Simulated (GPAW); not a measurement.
# RbGeN (Imm2) in GPAW: further runs

The runs below take RbGeN through single point, with PBE.

Everything below comes from runs of GPAW 26.7.0. Logs are shortened: lines on timing, memory, paths and dates and some standing lists are left out, and cuts for length are marked. The log counts tension as positive stress, the text compression.

### 1 The cell of the first run

Symmetry: Imm2, No. 44, orthorhombic system. The conventional cell has a = 5.019 Å, b = 5.070 Å, c = 12.763 Å, α = 90.00°, β = 90.00°, γ = 90.00°. Rb (site symmetry mm2) is surrounded by 2 N at 3.06 Å. Rb (site symmetry mm2) has 2 N at 3.04 Å as nearest neighbours. Ge (site symmetry mm2) is surrounded by 1 N at 1.73 Å. Around Ge (site symmetry mm2) lie 1 N at 1.73 Å. N (site symmetry mm2) is surrounded by 1 Ge at 1.73 Å. N (site symmetry mm2) is surrounded by 1 Ge at 1.73 Å.

The cell was built by a generator and needn't be a form met in nature.

### 2 Single point, PBE (strain = -0.01)

File run.py:

```python
from ase.dft.bandgap import bandgap
from ase.io import read, write
from ase.units import GPa
from gpaw import GPAW, PW

atoms = read('RbGeN.xyz')

calc = GPAW(mode=PW(800),
            xc='PBE',
            kpts={'size': (6, 6, 6), 'gamma': True},
            occupations={'name': 'fermi-dirac', 'width': 0.05},
            nbands=33,
            convergence={'density': 1e-05, 'energy': 1e-05},
            maxiter=150,
            txt='gpaw.txt')
atoms.calc = calc
energy = atoms.get_potential_energy()
forces = atoms.get_forces()
stress = atoms.get_stress()
calc.write('gs.gpw')
write('result.traj', atoms)
print(f'Energy: {energy:.6f} eV')
print('Forces (eV/A):')
print(forces.round(4))
print('Stress (GPa):', (stress / GPa).round(3))
print('Fermi level:', round(calc.get_fermi_level(), 4), 'eV')
print(f'Gap: {bandgap(calc)[0]:.4f} eV, direct: {bandgap(calc, direct=True)[0]:.4f} eV')
```

File RbGeN.xyz:

```xyz
6
Lattice="-2.5095015000 2.5348500000 6.3817200000 2.5095015000 -2.5348500000 6.3817200000 2.5095015000 2.5348500000 -6.3817200000" Properties=species:S:1:pos:R:3 pbc="T T T"
Rb     0.0000000000      0.0000000000      7.0248697416
Rb     2.5095015000      0.0000000000      3.8340097416
Ge     0.0000000000      0.0000000000      0.3821373936
Ge     0.0000000000      2.5348500000      3.5729973936
N      0.0000000000      0.0000000000      2.1133703952
N      0.0000000000      2.5348500000      5.3042303952
```

Potentials or basis: GPAW PAW data sets (gpaw-data 1.2.1), pw.

Started as:

```console
OMP_NUM_THREADS=1 python run.py
```

gpaw.txt:

```text
__  _  _
 | _ |_)|_||  |
 |__||  | ||/\| - 26.7.0

Input parameters:
  mode=PW(ecut=800.0),
  convergence={'density': 1e-05, 'energy': 1e-05},
  kpts=MonkhorstPack(size=(6, 6, 6), gamma=True),
  maxiter=150,
  nbands=33,
  occupations=Occupations(name='fermi-dirac', width=0.05),
  xc=XC(name='PBE')

Diagonalizing LCAO Hamiltonian
Converting LCAO to pw mode

       Rb
         N

         Ge
             Rb

       N

       Ge

Atoms  # Å, Bohr magnetons
|   | symbol |        x |        y |        z |    initial magnetic moments |
|---|--------|----------|----------|----------|-----------------------------|
| 0 |     Rb | 0.000000 | 0.000000 | 7.024870 | ( 0.0000,  0.0000,  0.0000) |
| 1 |     Rb | 2.509501 | 0.000000 | 3.834010 | ( 0.0000,  0.0000,  0.0000) |
| 2 |     Ge | 0.000000 | 0.000000 | 0.382137 | ( 0.0000,  0.0000,  0.0000) |
| 3 |     Ge | 0.000000 | 2.534850 | 3.572997 | ( 0.0000,  0.0000,  0.0000) |
| 4 |      N | 0.000000 | 0.000000 | 2.113370 | ( 0.0000,  0.0000,  0.0000) |
| 5 |      N | 0.000000 | 2.534850 | 5.304230 | ( 0.0000,  0.0000,  0.0000) |

Unit cell  # Å
| periodic |         x |         y |         z |  lengths |     angles |
|----------|-----------|-----------|-----------|----------|------------|
|      yes | -2.509501 |  2.534850 |  6.381720 | 7.310911 | 139.849463 |
|      yes |  2.509501 | -2.534850 |  6.381720 | 7.310911 | 139.426162 |
|      yes |  2.509501 |  2.534850 | -6.381720 | 7.310911 |  58.404343 |

Number of symmetries: 4
Symmetry operations  # r_c * U_cc + t_c -> r_c
|   | kind |            matrix            |
|---|------|------------------------------|
| 0 |  σ   |  1, 1, 1,  0, 0,-1,  0,-1, 0 |
| 1 |  E   |  1, 0, 0,  0, 1, 0,  0, 0, 1 |
| 2 |  C2  |  0, 1, 0,  1, 0, 0, -1,-1,-1 |
| 3 |  σ   |  0, 0,-1,  1, 1, 1, -1, 0, 0 |

BZ-sampling:
  Number of BZ points: 216
  Number of IBZ points: 46

  Monkhorst-Pack size: [6, 6, 6]
  Monkhorst-Pack shift: [0.08333333333333333, 0.08333333333333333, 0.08333333333333333]

K-points  # in reciprocal-cell coordinates
|     |                                coordinates |     weight |
|-----|--------------------------------------------|------------|
|   0 | (  0.00000000,   0.00000000,   0.00000000) | 0.00462963 |
|   1 | (  0.16666667,  -0.16666667,  -0.16666667) | 0.00925926 |
|   2 | (  0.16666667,  -0.16666667,   0.00000000) | 0.01851852 |
|   3 | (  0.16666667,  -0.16666667,   0.16666667) | 0.00925926 |
|   4 | (  0.16666667,   0.00000000,  -0.16666667) | 0.01851852 |
|   5 | (  0.16666667,   0.00000000,   0.00000000) | 0.01851852 |
|   6 | (  0.16666667,   0.16666667,  -0.16666667) | 0.00925926 |
|   7 | (  0.33333333,  -0.33333333,  -0.33333333) | 0.00925926 |
|   8 | (  0.33333333,  -0.33333333,  -0.16666667) | 0.01851852 |
|   9 | (  0.33333333,  -0.33333333,   0.00000000) | 0.01851852 |
| ... |                                            |            |
|  45 | (  0.50000000,   0.50000000,   0.50000000) | 0.00462963 |

Plane wave coefficients: 8377
Cutoff: 800.0 eV

Spin-components: 1 (collinear spins)
Bands:           33
Projectors:      30
Spin-degeneracy: 2
Datatype:        complex128

Parallelization:
  kpt:    1
  domain: 1
  band:   1

Density:
  Valence electrons: 36.0
  Components: 1
  Grid points: [48 48 48]
  Charge: 0.0  # |e|

Potential:
  Grid points: [48 48 48]

species:
  Rb:
    name:    Rubidium
    Z:       37.0
    valence: 9
    core:    28
    charge:  0.0  # [|e|]
    compensation charges:
      type: gauss
      rc: 0.38  # [Å]
      lmax: 2
    cutoffs:
      filter: 2.43  # [Å]
      core: 1.99  # [Å]
    projectors
    | kind |    occ | energy [eV] | rcut [Å] |
    |------|--------|-------------|----------|
    |   4s |  2.000 |     -31.879 |    1.376 |
    |   5s |  1.000 |      -2.231 |    1.376 |
    |   4p |  6.000 |     -15.966 |    1.270 |
    |    p |        |      11.245 |    1.270 |
    |    d |        |       0.000 |    1.217 |

    Using partial waves for Rb as LCAO basis

  Ge:
    name:    Germanium
    Z:       32.0
    valence: 4
    core:    28
    charge:  0.0  # [|e|]
    compensation charges:
      type: gauss
      rc: 0.32  # [Å]
      lmax: 2
    cutoffs:
      filter: 1.77  # [Å]
      core: 3.42  # [Å]
    projectors
    | kind |    occ | energy [eV] | rcut [Å] |
    |------|--------|-------------|----------|
    |   4s |  2.000 |     -11.726 |    1.005 |
    |   4p |  2.000 |      -3.896 |    1.005 |
    |    s |        |      15.485 |    1.005 |
    |    p |        |      23.315 |    1.005 |
    |    d |        |       0.000 |    1.005 |

    Using partial waves for Ge as LCAO basis

  N:
    name:    Nitrogen
    Z:       7.0
    valence: 5
    core:    2
    charge:  0.0  # [|e|]
    compensation charges:
      type: gauss
      rc: 0.18  # [Å]
      lmax: 2
    cutoffs:
      filter: 1.11  # [Å]
      core: 0.96  # [Å]
    projectors
    | kind |    occ | energy [eV] | rcut [Å] |
    |------|--------|-------------|----------|
    |   2s |  2.000 |     -18.583 |    0.603 |
    |   2p |  3.000 |      -7.089 |    0.529 |
    |    s |        |       8.629 |    0.603 |
    |    p |        |      20.123 |    0.529 |
    |    d |        |       0.000 |    0.577 |

    Using partial waves for N as LCAO basis

Reference energy: -279365.423560  # eV

eigensolver:
  PPCG
  Converge bands: occupied
  niter=2

density mixing:
  MSR1-Mixer
  Pratt-step length: 0.05
  Maximum mixing coefficient: 0.75
  Old densities: 10
  SVD Regularization: 0.005
  Good broyden scale: 1.0
  Trust region scale: 1.0
  Backstep threshold: 4.0
  History deletion threshold: 6.0
  Fourier metric: weight=20.0, sigma=0.015

occupation numbers:
  Fermi-Dirac:
    width: 0.0500  # eV

poisson solver:
  ecut: 6400.0  # eV

xc functional:
  name: PBE with 2 nearest neighbor stencil

convergence criteria:
[... 6 lines left out ...]
|iter     | |      energy | eigst |  dens |
|---------|-|-------------|-------|-------|
|iter:   1| |  -30.911654 | -0.25 |       |
|iter:   2| |  -28.851633 | -1.67 | -0.78 |
|iter:   3| |  -25.777680 | -1.05 | -0.87 |
|iter:   4| |  -25.624657 | -2.21 | -1.34 |
|iter:   5| |  -25.582942 | -2.72 | -1.52 |
|iter:   6| |  -25.578419 | -3.31 | -2.06 |
|iter:   7| |  -25.574788 | -3.79 | -2.26 |
|iter:   8| |  -25.574261 | -4.40 | -2.54 |
|iter:   9| |  -25.574267 | -6.01 | -3.11 |
|iter:  10| |  -25.574274c| -6.84 | -3.66 |
|iter:  11| |  -25.574274c| -7.87c| -4.30 |
|iter:  12| |  -25.574274c| -8.24c| -4.85 |
|iter:  13| |  -25.574274c| -8.64c| -5.23c|

Converged in 13 steps
Energy contributions relative to reference atoms: (reference = -279365.423560)

Energy contributions:
  Kinetic:          45.506361
  Coulomb:         -43.331016
  Zero:              0.145196
  External:          0.000000
  Xc:              -27.894814
  Entropy:          -0.000000
  Spinorbit:         0.000000
  ----------------------------
  Free energy:     -25.574274
  Extrapolated:    -25.574274

dipole moment: (-25.527948, -22.836993, 35.626796)  # |e|*Ang

Fermi level: 3.613
Eigenvalues  # (at kpt = [0.000, 0.000, 0.000])
| band index |      eig [eV] | occ [0-2] |
|------------|---------------|-----------|
|          0 |       -23.884 |     2.000 |
|        ... |               |           |
|         10 |        -3.556 |     2.000 |
|         11 |        -1.877 |     2.000 |
|         12 |         0.874 |     2.000 |
|         13 |         0.977 |     2.000 |
|         14 |         0.987 |     2.000 |
|         15 |         1.658 |     2.000 |
[... 8 lines left out ...]
|         24 |         7.388 |     0.000 |
|         25 |         7.772 |     0.000 |
|        ... |               |           |
|         32 |        11.076 |     0.000 |

Gap: 1.448 eV
Transition (v -> c):
  (s=0, k=9, n=17, [0.33, -0.33, 0.00]) -> (s=0, k=11, n=18, [0.33, -0.33, 0.33])
Direct/indirect transitions are different
Direct gap: 1.601 eV
Transition at: (s=0, k=7, n=17, [0.33, -0.33, -0.33])

Forces  # eV/Ang
|        x |       y |        z |
|----------|---------|----------|
|  0.00000 | 0.00000 |  0.01873 |  # Rb   0
|  0.00000 | 0.00000 |  0.00983 |  # Rb   1
|  0.00000 | 0.00000 | -0.58305 |  # Ge   2
|  0.00000 | 0.00000 | -0.58686 |  # Ge   3
| -0.00000 | 0.00000 |  0.56495 |  # N    4
| -0.00000 | 0.00000 |  0.57668 |  # N    5

Stress tensor  # eV/Ang^3
|         x |         y |         z |
|-----------|-----------|-----------|
| -0.000429 |  0.000000 |  0.000000 |
|  0.000000 |  0.000066 | -0.000000 |
|  0.000000 | -0.000000 | -0.011579 |

# Writing to gs.gpw (mode='')
```

Run time: 7.4 min. Hardware: 1 thread of Arm Neoverse V2, shared host; peak memory 0.61 GiB.

Results:

- Free energy: -25.5743 eV
- Pressure: 0.6 GPa
- Largest force: 0.587 eV/Å
- Band gap on the k mesh: 1.45 eV, indirect (least direct gap 1.60 eV)

Forces in eV/Å, atoms in the order of the input:
```
Rb   0.000  0.000  0.019
Rb   0.000  0.000  0.010
Ge   0.000  0.000 -0.583
Ge   0.000  0.000 -0.587
N    0.000  0.000  0.565
N    0.000  0.000  0.577
```

Stress tensor (GPa, compression positive):
```
 0.07  0.00  0.00
 0.00 -0.01  0.00
 0.00  0.00  1.86
```

Levels at points of the mesh, in eV from the valence-band top:
| k point | band 15 | band 16 | band 17 | band 18 | band 19 | band 20 | band 21 | band 22 |
| --- | --- | --- | --- | --- | --- | --- | --- | --- |
| (0.00, 0.00, 0.00) | -1.88 | -1.21 | -1.17 | -0.27 | 2.74 | 2.74 | 3.25 | 3.72 |
| (0.50, 0.00, 0.00) | -2.06 | -1.03 | -0.76 | -0.18 | 1.67 | 1.93 | 2.91 | 3.88 |
| (0.50, 0.00, 0.50) | -2.06 | -1.05 | -0.77 | -0.17 | 1.68 | 1.90 | 2.96 | 3.83 |
| (0.50, 0.50, 0.00) | -1.34 | -1.32 | -0.27 | -0.25 | 1.88 | 1.88 | 3.49 | 3.54 |
| (0.50, 0.50, 0.50) | -1.03 | -0.99 | -0.86 | -0.84 | 2.01 | 2.04 | 3.35 | 3.39 |

Caveat: the density grid can change from cell to cell, which puts small steps into energies and stress.

### 3 Single point, PBE (strain = 0.01)

Changes to run.py since step 2:

```diff
@@ -2,4 +2,5 @@
 from ase.io import read, write
-from ase.units import GPa
+from ase.units import Bohr, GPa
 from gpaw import GPAW, PW
+from gpaw.elf import elf_from_dft_calculation
 
@@ -27 +28,6 @@
 print(f'Gap: {bandgap(calc)[0]:.4f} eV, direct: {bandgap(calc, direct=True)[0]:.4f} eV')
+
+# fields on the real-space grid
+write('density.cube', atoms, data=calc.get_pseudo_density() * Bohr**3)
+write('potential.cube', atoms, data=calc.get_electrostatic_potential())
+write('elf.cube', atoms, data=elf_from_dft_calculation(calc).data)
```

File RbGeN.xyz:

```xyz
6
Lattice="-2.5601985000 2.5348500000 6.3817200000 2.5601985000 -2.5348500000 6.3817200000 2.5601985000 2.5348500000 -6.3817200000" Properties=species:S:1:pos:R:3 pbc="T T T"
Rb     0.0000000000      0.0000000000      7.0248697416
Rb     2.5601985000      0.0000000000      3.8340097416
Ge     0.0000000000      0.0000000000      0.3821373936
Ge     0.0000000000      2.5348500000      3.5729973936
N      0.0000000000      0.0000000000      2.1133703952
N      0.0000000000      2.5348500000      5.3042303952
```

Potentials or basis: GPAW PAW data sets (gpaw-data 1.2.1), pw.

Started as:

```console
OMP_NUM_THREADS=1 python run.py
```

Wall time 7.7 min (1 thread of Arm Neoverse V2, shared host); peak memory 0.61 GiB.

Results (log left out):

* Free energy: -25.5747 eV
* Pressure: 0.3 GPa
* Largest force: 0.545 eV/Å
* Band gap on the k mesh: 1.47 eV, indirect (least direct gap 1.62 eV)

Forces in eV/Å, atoms in the order of the input:
```
Rb   0.000  0.000 -0.015
Rb   0.000  0.000 -0.004
Ge   0.000  0.000 -0.532
Ge   0.000  0.000 -0.529
N    0.000  0.000  0.545
N    0.000  0.000  0.537
```

Stress tensor (GPa, compression positive):
```
-0.35  0.00  0.00
 0.00 -0.28  0.00
 0.00  0.00  1.57
```

Levels at points of the mesh, in eV from the valence-band top:
| k point | band 16 | band 17 | band 18 | band 19 | band 20 | band 21 |
| --- | --- | --- | --- | --- | --- | --- |
| (0.00, 0.00, 0.00) | -1.19 | -1.15 | -0.28 | 2.73 | 2.73 | 3.25 |
| (0.50, 0.00, 0.00) | -1.03 | -0.75 | -0.15 | 1.68 | 1.93 | 2.94 |
| (0.50, 0.00, 0.50) | -1.00 | -0.75 | -0.17 | 1.68 | 1.95 | 2.90 |
| (0.50, 0.50, 0.00) | -1.29 | -0.26 | -0.24 | 1.88 | 1.88 | 3.46 |
| (0.50, 0.50, 0.50) | -0.97 | -0.83 | -0.82 | 2.01 | 2.04 | 3.30 |

Caveat: the density grid can change from cell to cell, which puts small steps into energies and stress. A k mesh can miss the band edges.
